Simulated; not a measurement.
# HfS2: properties of a relaxed candidate

The task, for HfS2: repeat the electronic structure at other levels of theory and compute the optical spectrum.

Computed with an electronic-structure code (DFT PBE, scalar-relativistic, plane waves, PAW, unless a step names another level, unless a step's input says otherwise).

1 further run of the same task is left out (set aside as unsound or not needed).

## Step 1: The system as given

The structure is trigonal, space group P-3m1 (No. 164). The conventional cell has a = 3.652 Å, b = 3.652 Å, c = 29.874 Å, α = 90.00°, β = 90.00°, γ = 120.00°. Around Hf (site symmetry -3m) lie 6 S at 2.56 Å. S (site symmetry 3m) has 3 Hf at 2.56 Å as nearest neighbours.

As a file:

```
Hf S
1.0
     3.65176    0.00000    0.00000
    -1.82588    3.16251    0.00000
     0.00000    0.00000   29.87379
Hf S
1 2
Cartesian
  0.0000 0.0000 9.0000
  1.8259 1.0542 7.5534
  0.0000 2.1083 10.4466
```

The cell was relaxed beforehand at this level, from a generated guess; it needn't be the stable form of this composition. At a tolerance of 0.02 Å it has layer group p-3m1 (No. 72); it has 3.85 Å²/atom, an uncorrected energy of -1.58 eV/atom over the elements and, on its mesh, gap 1.31 eV.

Only a and b are periodic; c spans vacuum, so the box's volume, pressure and space group aren't properties of the sheet.

## Step 2: The same geometry with r2SCAN

Input file input.yaml:

```yaml
crystal:
  lattice:
    - [3.6517557319, 0.0, 0.0]
    - [-1.8258778659, 3.1625132322, 0.0]
    - [0.0, 0.0, 29.873785]
  atoms:
    - { symbol: Hf, position: [0.0, 0.0, 0.3012673333] }
    - { symbol: S, position: [0.6666666667, 0.3333333333, 0.2528438333] }
    - { symbol: S, position: [0.3333333333, 0.6666666667, 0.3496908333] }
  periodic: [true, true, false]
basis:
  ecutwfc: 500
kpoints:
  mp_grid: { grid: [12, 12, 1] }
  band_path:
    path:
      - [0.0, 0.0, 0.0]
      - [0.5, 0.0, 0.0]
      - [0.33333333, 0.33333333, 0.0]
      - [0.0, 0.0, 0.0]
    npoints: 14
hamiltonian:
  xc: r2scan
scf:
  occupations: { method: gaussian, width: 0.02 }
  n_extra_bands: 7
output:
  forces: true
  stress: true
  eigenvalues: true
  populations: true
  dos: { projected: true, de: 0.02, nscf_kmesh: { grid: [18, 18, 1] } }
  bader: true
  write_density: true
  write_potential: true
  elf: true
  volumetric_format: npy
```

On the command line:

```sh
$ dft run input.yaml --threads 1 --pin off --max-ram 3072MiB --backend cpu --events-out ev --progress --plain --runs-dir out
```

What it wrote:

```text
Warning: RAYON_NUM_THREADS=1 ignored (pool sized by the plan → 1); use --threads N
scf.n_extra_bands = 7 over 19 filled bands (N_el = 38.0): the run solves 26 bands
Engine: dft, aarch64-unknown-linux-gnu
Pseudopotentials: kind: paw
Pseudopotential: Hf, paw, valence charge 26, recommended cutoff 500 eV (meta_gga), Hf.paw
Pseudopotential: S, paw, valence charge 6, recommended cutoff 500 eV (meta_gga), S.paw
Functional definition: r2SCAN
  parameter k0 = 0.174
  parameter k1 = 0.065
  parameter a1 = 4.9479
  exchange = r2scan_x(k0 = k0, k1 = k1, a1 = a1)
  correlation = r2scan_c
Crystal: 3 atoms, lattice volume = 345.004 Å³
Basis set: ecut = 500 eV, 8857 PW (Γ), exchange–correlation on 108×108×900 points (64 copies of the dense FFT grid, shifted against one another)
Bands: 26, of which v1, the nominal top of the filled ones, is band 19 counted from 1 (18 counted from 0)
Symmetry: 12 space group operations
Space group: P-3m1 (ITA 164), of the structure as read, at distance tolerance 7.0e-5 Å
k-points: 19 of 144
Non-local potential: Hf, projectors of the file, l = 0: 3, l = 1: 2, l = 2: 2, l = 3: 3
Non-local potential: S, projectors of the file, l = 0: 2, l = 1: 2, l = 2: 2
PAW form: soft (Blöchl's): semilocal exchange-correlation on the pseudo side does not see the compensation charge
PAW frozen core: Hf, regenerated for the run's functional (the file was generated under x = pbe(κ = 0.804, μ = 0.2195149727645171), c = pbe(β = 0.06672455060314922))
PAW frozen core: S, regenerated for the run's functional (the file was generated under x = pbe(κ = 0.804, μ = 0.2195149727645171), c = pbe(β = 0.06672455060314922))
PAW one-centre angular grid: Hf, 974 points (default); XC on 160 Gauss nodes
PAW one-centre angular grid: S, 302 points (default); XC on 160 Gauss nodes
Initial density: superposition of atomic densities (neutral atoms: chi_scale 0, normalization atom), corrected by the library's trained network
Initial wavefunctions: pseudopotential atomic-orbital guess
Functional: x = r2scan, c = r2scan; τ floored in thin density (d = 2e-4 eV/Å³)
SCF iter   1: F=—  HF=-17550.040849 eV  |F-HF|=—  |Δ(HF+E_count)|=         —  Δρ=2.82e-3  dr2=2.53e-2  dr2_τ=6.15e-2  ethr=1.77e-3  ⟨swp⟩=13.1  Hψ=3727  notcnv=0
preconditioner: auto → none  [insulator: Δε(μ)=1.633 eV  Ē_g=13.833 eV  σ=0.020 eV  W_gap=1.00  n_scr=16 (ndim 8)  ℏωp=10.9 eV  f_vac=0.784  D(μ)=0.00/eV (n_scr^D=0)  ε∞_Penn≈1.6]
SCF iter   2: F=—  HF=-17550.055943 eV  |F-HF|=—  |Δ(HF+E_count)|=   1.51e-2  Δρ=1.33e-3  dr2=5.13e-3  dr2_τ=7.83e-4  ethr=6.67e-5  ⟨swp⟩=4.1  Hψ=1525  notcnv=0  defer=40
SCF iter   3: F=—  HF=-17550.055588 eV  |F-HF|=—  |Δ(HF+E_count)|=   3.55e-4  Δρ=7.59e-4  dr2=1.42e-3  dr2_τ=6.15e-5  ethr=1.35e-5  ⟨swp⟩=3.4  Hψ=1152  notcnv=0  defer=40
SCF iter   4: F=—  HF=-17550.056603 eV  |F-HF|=—  |Δ(HF+E_count)|=   1.01e-3  Δρ=4.56e-4  dr2=2.20e-3  dr2_τ=1.14e-4  ethr=3.75e-6  ⟨swp⟩=2.9  Hψ=992  notcnv=0  defer=40
SCF iter   5: F=—  HF=-17550.056124 eV  |F-HF|=—  |Δ(HF+E_count)|=   4.78e-4  Δρ=7.37e-5  dr2=2.74e-5  dr2_τ=9.71e-7  ethr=3.75e-6  ⟨swp⟩=3.3  Hψ=1039  notcnv=0  defer=40
SCF iter   6: F=—  HF=-17550.056119 eV  |F-HF|=—  |Δ(HF+E_count)|=   5.01e-6  Δρ=2.94e-5  dr2=2.60e-6  dr2_τ=7.56e-7  ethr=7.22e-8  ⟨swp⟩=3.1  Hψ=1013  notcnv=0  defer=40
SCF iter   7: F=—  HF=-17550.056120 eV  |F-HF|=—  |Δ(HF+E_count)|=   4.40e-7  Δρ=1.04e-5  dr2=1.91e-7  dr2_τ=1.90e-8  ethr=6.84e-9  ⟨swp⟩=3.5  Hψ=1047  notcnv=0  defer=40
SCF iter   8: F=-17550.056120 eV  HF=-17550.056120 eV  |F-HF|=3.44e-8  |Δ(HF+E_count)|=   9.54e-8  Δρ=3.44e-6  dr2=5.92e-8  dr2_τ=5.06e-9  ethr=2.63e-10  ⟨swp⟩=26.8  Hψ=5711  notcnv=0
SCF 1 converged in 8 iterations: F = -17550.056120 eV  dr2 = 5.92e-8
NSCF: frozen V_eff on 43 k-points
NSCF: frozen V_eff on 37 k-points
WARN: The output density's exchange-correlation potential varies sharply where the density is thin. Do not read a vacuum level from v_tot or v_xc, or from such a field of the output density. On a cell that repeats whose density bears no net charge and no dipole along the vacuum's axis use v_es (v_loc + v_h of the components); under efield.dipole_correction with no amplitude use v_es + v_field, which holds any external_charges[].barrier, or the levels of the report's work_function block, which leave it out; under a non-zero efield.amplitude the vacuum is tilted and has no level; on a cell that repeats and bears such a dipole with no correction it is tilted too, and efield.dipole_correction with no amplitude gives each side of its ramp a level where efield: is served; in a cell that repeats whose density bears a net charge (total_charge, or a fill off its count) it is curved and has none; of a slab under crystal.periodic whose density bears no net charge use v_es, which has a level on each side, short of where the two are joined; of another it falls or rises all the way out and has none; of a slab beside external_charges read slab_vacuum_level instead, which it has where they leave it neutral. The grid or the basis barely resolves most such structure, and the values can differ between equally converged runs; as a rule a tighter scf.convergence.dr2_threshold does not remove it. Where the density itself ripples (under the LDA too) a higher basis.ecutwfc lessens it. The files hold the spikes' plane waves up to the density's cutoff. Files: v_tot_of_output_density and the like, and their columns of v_z.tsv (output.write_potential); v_xc_of_output_density and the like, and their columns of v_comp_z.tsv (output.write_potential_components). Measured: with its Gaussian average of σ = 0.25 Å subtracted twice, the exchange-correlation potential is over 0.1 eV at 480 of the grid points where the equally averaged density (valence and model cores) is under 1e-3 e/Å³, and 0.201 eV at the most among them, at an averaged density of 9.6e-4 e/Å³. The input density's (outcome.potential() and, of a run that writes arrays, v_tot and v_xc) is over 0.1 eV, so measured, at 440 points of its own thin density, 0.201 eV at the most. See output.write_potential in the manual, Limitations
SCF converged after 8 iterations
Free energy (F): -17550.056120 eV
Harris-Foulkes:  -17550.056120 eV  (|F-HF|=3.44e-8)
Internal energy: -17550.056120 eV  (E = F + TS)
E sigma→0 (E₀):  -17550.056120 eV
Fermi energy:    -5.905491 eV
--- Per-component energies (eV) ---
  E_band       = -819.160673
  E_kinetic    = 632.779905
  E_local      = -78476.029694  (includes V_loc(G=0)·N_el)
  E_nonlocal   = -1191.794101
  E_hartree    = 38629.909320
  E_xc         = -466.335710
  E_vxc        = -481.484012  (∫ρ·V_xc dr)
  E_paw        = -8169.824961  (= ΣΔE_a)
  E_vpaw       = 1414.145006  (= ΣTr[D̂ρ^β])
  E_aug_tail   = 0.000001  (compensation charges beyond the density's cutoff)
  E_vtau       = 23.394127  (kinetic-family band-sum trace: ∫τ·v_τ [+ j·A + Jᵃ·Aᵃ] dr)
  E_ewald      = 31491.137133
  E_core_change = 0.101988  (= ΣΔE_core)
  E_smearing   = -0.000000  (= −TS)
  E_closure    = -0.000000  (closes the sum)
  Σ components = -17550.056120   (vs F -17550.056120, Δ=0.00e0)
--- Forces (eV/Å), atoms counted from 1 ---
  atom   1  Hf     0.00000000    -0.00000000     0.00000000
  atom   2  S      0.00000000     0.00000000     0.20086412
  atom   3  S     -0.00000000    -0.00000000    -0.20086412
  max |Σ_I F_I| component: 2.78e-17 eV/Å
--- 2D stress c σ (N/m, compression-positive) ---
       -0.533623      -0.000000      -0.000000
       -0.000000      -0.533623       0.000000
        0.000000       0.000000       0.000000
  P = ½ c Tr σ = -0.5336 N/m
--- Band table (eV; the first three rows and the last of 19) ---
  k-point 0: bands = ["-70.4154", "-38.4121", "-38.3044", "-38.3044", "-20.0372", "-19.1104", "-18.8404", "-18.8284", "-18.8284", "-18.8170", "-18.8170", "-18.8035", "-18.3341", "-10.7683", "-9.4229", "-9.4229", "-7.5600", "-6.7323", "-6.7323", "-4.3155", "-4.3155", "-3.4844", "-0.6590 (-0.6590°)", "-0.6590 (-0.6590°)", "-0.5603", "-0.0958"]
  k-point 1: bands = ["-70.4150", "-38.4096", "-38.3170", "-38.3072", "-19.9606", "-19.1030", "-18.8398", "-18.8275", "-18.8243", "-18.8178", "-18.8171", "-18.8050", "-18.3473", "-10.6792", "-9.5908", "-9.3819", "-7.3995", "-7.2149", "-6.9216", "-4.2829", "-4.0702", "-3.3453", "-1.0527 (-1.0527°)", "-0.7095 (-0.7095°)", "-0.3313", "0.0964"]
  k-point 2: bands = ["-70.4138", "-38.4028", "-38.3513", "-38.3149", "-19.7488", "-19.0810", "-18.8380", "-18.8250", "-18.8201", "-18.8176", "-18.8090", "-18.8087", "-18.3843", "-10.4413", "-9.8906", "-9.2807", "-8.2028", "-7.2975", "-7.1734", "-4.4138", "-3.5466", "-2.9984", "-1.4058 (-1.4058°)", "-0.7692 (-0.7692°)", "0.2068", "0.4708"]
  k-point 18: bands = ["-70.4084", "-38.4322", "-38.4322", "-38.3697", "-18.9734", "-18.9734", "-18.8301", "-18.8286", "-18.8244", "-18.8244", "-18.8125", "-18.4228", "-18.4228", "-10.4569", "-10.1689", "-10.1689", "-8.5875", "-8.5875", "-8.5220", "-3.5517", "-2.7034", "-2.7034", "-0.4552", "-0.4552", "1.9024", "3.1169"]
  ° read free of the cell's end (the report's vacuum.weakly_bound_levels)
--- Löwdin populations: 3 sites ---
  site symbol       q [e]
     0     Hf     25.1290
     1      S      6.3579
     2      S      6.3579
  spilling = 0.004081 (of n_electrons = 38.000000)
--- Bader charges: 3 sites ---
  site symbol  charge [e]  shift [e]
     0     Hf      2.2581     0.0006
     1      S     -1.1290     0.0003
     2      S     -1.1290     0.0003
  estimated error of the sums over rays = 7.8e-4 e
```

Run time: 93 s. Hardware: 1 thread of Arm Neoverse V2, shared host; peak memory 1.3 GiB.

By site:

| atom | Löwdin electrons | Bader charge (e) | Bader volume (Å³) |
| --- | --- | --- | --- |
| Hf1 | 25.13 | +2.26 | 12.1 |
| S2 | 6.36 | -1.13 | 30.3 |
| S3 | 6.36 | -1.13 | 30.3 |

The Löwdin counts miss 0.16 of the 38 electrons, which the atomic orbitals do not span, so they are no charges.

bands.tsv at the labelled points (eV, zero at the valence-band top; the bands nearest the gap):

```tsv
point	band 16	band 17	band 18	band 19	band 20	band 21	band 22	band 23
Γ	-2.69	-0.83	0.00	0.00	2.42	2.42	3.25	6.07
M	-2.46	-2.26	-1.28	-1.10	1.65	4.48	4.58	6.59
K	-3.44	-1.85	-1.85	-1.79	3.18	4.03	4.03	6.28
Γ	-2.69	-0.83	0.00	0.00	2.42	2.42	3.25	6.07
```

Highest filled and lowest empty level along the path:

```
distance (1/Å)  highest filled (eV)  lowest empty (eV)
          0.00                 0.00               2.42
          0.28                -0.46               2.38
          0.57                -0.62               1.96
          0.85                -1.10               1.69
          1.08                -1.21               1.75
          1.24                -1.33               2.31
          1.40                -1.52               2.92
          1.57                -1.79               3.18
          1.89                -1.08               2.98
          2.22                -0.43               2.78
          2.55                -0.20               2.51
```

Counts of states by energy window (eV from the valence-band top), total and by projection:

```
from  to  total  Hf 5d  S 3p
  -4  -3   3.09   0.62  2.19
  -3  -2   3.73   0.99  2.59
  -2  -1   2.66   0.27  2.26
  -1   0   1.64   0.08  1.51
   0   1   0.00   0.00  0.00
   1   2   0.37   0.26  0.07
   2   3   1.74   1.34  0.29
   3   4   1.58   1.16  0.34
   4   5   2.31   1.91  0.24
   5   6   1.91   1.00  0.54
```

The solved bands begin to run out at 6.6 eV, so nothing above is shown.

A further 27 or so states lie below the table's range.

Density in a lattice plane of the grid's cell (edges 3.65 and 29.87 Å, at 0.000 of the third edge), which holds Hf.

Ten even steps from '0' (0.00 e/Å³) to '9' (35.25 e/Å³):
```
000000
000000
000000
000000
000000
000000
000000
000000
000000
000000
000000
000000
000000
920002
000000
000000
000000
000000
000000
000000
```
Columns run along the first of these edges and rows up along the second, over one cell in 6 and 20 even steps from the bottom left corner. Atoms in the plane (fractional): Hf at (0.00, 0.30).

ELF in the same plane.

Ten even steps from ' ' (0.00) to '@' (0.79):
```
            
            
            
            
            
            
            
            
            
            
            
    ::==::  
  ::@@@@@@::
@@@@..::..@@
  ::@@@@@@::
    ..==..  
            
            
            
            
```
Columns run along the first of these edges and rows up along the second, over one cell in 6 and 20 even steps from the bottom left corner. Atoms in the plane (fractional): Hf at (0.00, 0.30).

Both are smooth fields of the valence electrons: close to the nuclei they are not physical.

Outside the cores ELF peaks at 0.92 beside S, off the lines to its neighbours, 0.9 Å from S; 0.88 in the shell around S, 0.8 Å from S; 0.88 on the S–Hf line, 0.8 Å from S.

(Part 1 of 3 ends here.)
